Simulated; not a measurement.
## Convex hull of Be–S

Theory: DFT PBE, scalar-relativistic, plane waves, PAW. Settings: cutoff 420 eV, Γ-centred meshes spaced at most about 0.3 Å⁻¹, and about 0.25 Å⁻¹ or finer for metals (2π included), Gaussian smearing. No spin polarisation.

The zero of energy is the elements' standard structures at the same level; no fitted shifts are applied.

All energies are static (0 K, no zero-point motion). No dispersion correction is applied, so the spacing and binding between layers, chains or molecules are poorly described (Be2S Pnma, BeS2 P-42_1m, Be2S5 P3m1, BeS4 Cmmm, BeS5 P4/mmm). Kohn–Sham gaps at this level usually fall short of measured ones. The reference form of S is held partly by dispersion forces, which this level lacks.

Database cells and invented structures were relaxed alike (other known phases may be missing); the table has the lowest at each composition. The lowest database cell of S (-0.001) lies slightly below the reference, and the hull starts from that value.

```tsv
phase	lowest structure	reached from	V (Å³/atom)	ΔE_f (eV/atom)	above hull (eV/atom)	gap on mesh (eV)
Be7S	Amm2 (No. 38)	a relaxed cell, shaken at random and relaxed again	9.8	0.134	0.401	0.00
Be6S	C222 (No. 21)	a relaxed cell, shaken at random and relaxed again	10.2	0.023	0.328	0.00
Be4S	P-43m (No. 215)	SnI4 type (P-43m)	11.6	0.230	0.658	0.00
Be3S	Cm (No. 8)	a relaxed cell, shaken at random and relaxed again	12.9	-0.030	0.506	0.00
Be2S	Pnma (No. 62)	a cell proposed by chemical analogy	15.1	-0.337	0.377	0.00
Be3S2	Imm2 (No. 44)	4-connected net, two elements spread over the vertices, changed on relaxing	16.1	-0.482	0.374	0.00
BeS	F-43m (No. 216)	a cell as deposited in COD	14.5	-1.070	0.000	3.15
Be2S3	C2 (No. 5)	a cell proposed by chemical analogy	16.0	-0.649	0.208	1.31
Be3S5	I-4m2 (No. 119)	a cell proposed by chemical analogy	17.4	-0.518	0.285	0.40
BeS2	P-42_1m (No. 113)	a cell proposed by chemical analogy	21.5	-0.586	0.128	2.41
Be2S5	P3m1 (No. 156)	a cell proposed by chemical analogy	28.7	-0.458	0.154	2.21
BeS3	Fm-3m (No. 225)	BiF3 (D0_3) type (Fm-3m)	14.2	0.903	1.438	0.00
BeS4	Cmmm (No. 65)	OsCl4 type (Cmmm)	28.0	0.187	0.616	0.00
BeS5	P4/mmm (No. 123)	random cell	34.9	0.314	0.672	0.00
```

On the hull of the phases computed: BeS.

BeS2 in this cell would release 128 meV/atom by parting into 33.3 % S + 66.7 % BeS (shares of atoms). Be2S5 in this cell would release 154 meV/atom by parting into 42.9 % S + 57.1 % BeS (shares of atoms). Be2S3 in this cell would release 208 meV/atom by parting into 20.0 % S + 80.0 % BeS (shares of atoms). Some structure types and database cells were kept out of the candidates from the start, so a known form may be missing.

BeS is the only composition on the hull, in line with its being the established beryllium sulfide. Its zinc blende structure suits small, strongly polarising Be(II): four polar covalent bonds per atom use all the valence electrons and leave a wide gap between mainly S 3p and Be-derived states.

Away from 1:1, energy and electron count go together. Every gapped phase lies closer to the hull than any metallic one, and among the gapped phases the gap shrinks steadily as the energy above the hull rises. Excess sulfur can be accommodated by S–S bonds, which keep Be divalent and the shells closed; BeS2 is probably a disulfide of this kind. Excess beryllium has no comparable outlet, since Be(I) is rarely favourable, and the surplus electrons enter metallic or Be–Be bonding states.

The metallic BeS3, BeS4 and BeS5 cells break the pattern expected for sulfur-rich compositions. Their simple frameworks probably prevent normal sulfur catenation, so their high energies say little about the best polysulfide arrangements at those compositions.
